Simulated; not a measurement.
# BaFBr: the cell at several levels of theory

The task here is to estimate one member of a computed series from the others.

The runs shown are made with an electronic-structure code. PAW datasets, plane waves, zero pressure. Computed, not measured; no magnetism was allowed, and the structure may never have been made.

## The system as given

The sheet's in-plane cell has a = 4.259 Å, b = 4.259 Å (γ = 120.0°), and its outermost atoms lie 3.46 Å apart along the normal. Ba has 3 F at 3.01 Å and 3 Br at 3.01 Å; F has 3 Ba at 3.01 Å; Br has 3 Ba at 3.01 Å.

Coordinates:

```
Ba F Br
1.0
     4.25857    0.00000    0.00000
    -2.12929    3.68803    0.00000
     0.00000    0.00000   18.00000
Ba F Br
1 1 1
Direct
  0.00000 0.00000 0.50000
  0.33333 0.66667 0.59613
  0.66667 0.33333 0.40387
```
Two periodic directions, a and b.

The first run:

Contents of input.yaml:

```yaml
crystal:
  lattice:
    - [4.25857432, 0.0, 0.0]
    - [-2.12928716, 3.688033545, 0.0]
    - [0.0, 0.0, 18.0]
  atoms:
    - { symbol: Ba, position: [0.0, 0.0, 0.5] }
    - { symbol: F, position: [0.3333333333, 0.6666666667, 0.5961344829] }
    - { symbol: Br, position: [0.6666666667, 0.3333333333, 0.4038655171] }
  periodic: [true, true, false]
kpoints:
  mp_grid: { grid: [6, 6, 1] }
hamiltonian:
  xc: pbe
scf:
  occupations: { method: fermi_dirac, width: 0.02 }
relax:
  f_tol: 0.005
  cell: {}
```

Run with:

```console
$ dft run input.yaml --threads 4 --pin off --max-ram 5529MiB --backend cpu --events-out ev --progress --plain --runs-dir out
```

Among the steps run: PBE: cell and atoms; Relaxation with r2SCAN; PBEsol: cell and atoms; Relaxation with LDA; HSE06: cell and atoms.

One of the session's tables, all rows but one given; the rest of the session is left out.

It belongs to the step «The cells side by side». 

```
 level  a (Å)  area (Å²/atom)
   PBE  4.431           5.668
r2SCAN      ?               ?
PBEsol  4.356           5.478
   LDA  4.288           5.308
 HSE06  4.419           5.636
```

Q: Estimate the row for r2SCAN from the others.

The run gave: a (Å): 4.418; area (Å²/atom): 5.636. In the column «a (Å)» it lies between PBEsol (4.356) and HSE06 (4.419).

In words: The first relaxation changed the area by +8.3 % from the start. LDA gives the smallest cell and PBE the largest; they differ by 6.8 % in area, a mean of 3.3 % in length.

Limits of these values: Warnings in the runs' records: slab cell height set.

Wall-clock times with 3 atoms in the input: PBEsol relaxation, 4.6 s; LDA relaxation, 5.5 s; PBE relaxation, 7.2 s; r2SCAN relaxation, 13 s; HSE06 relaxation, 2.8 min. They ran on 4 threads of AMD EPYC 9R45 (Zen 5). This isn't a like-for-like benchmark. The hosts were shared with other jobs. The program was a development build.
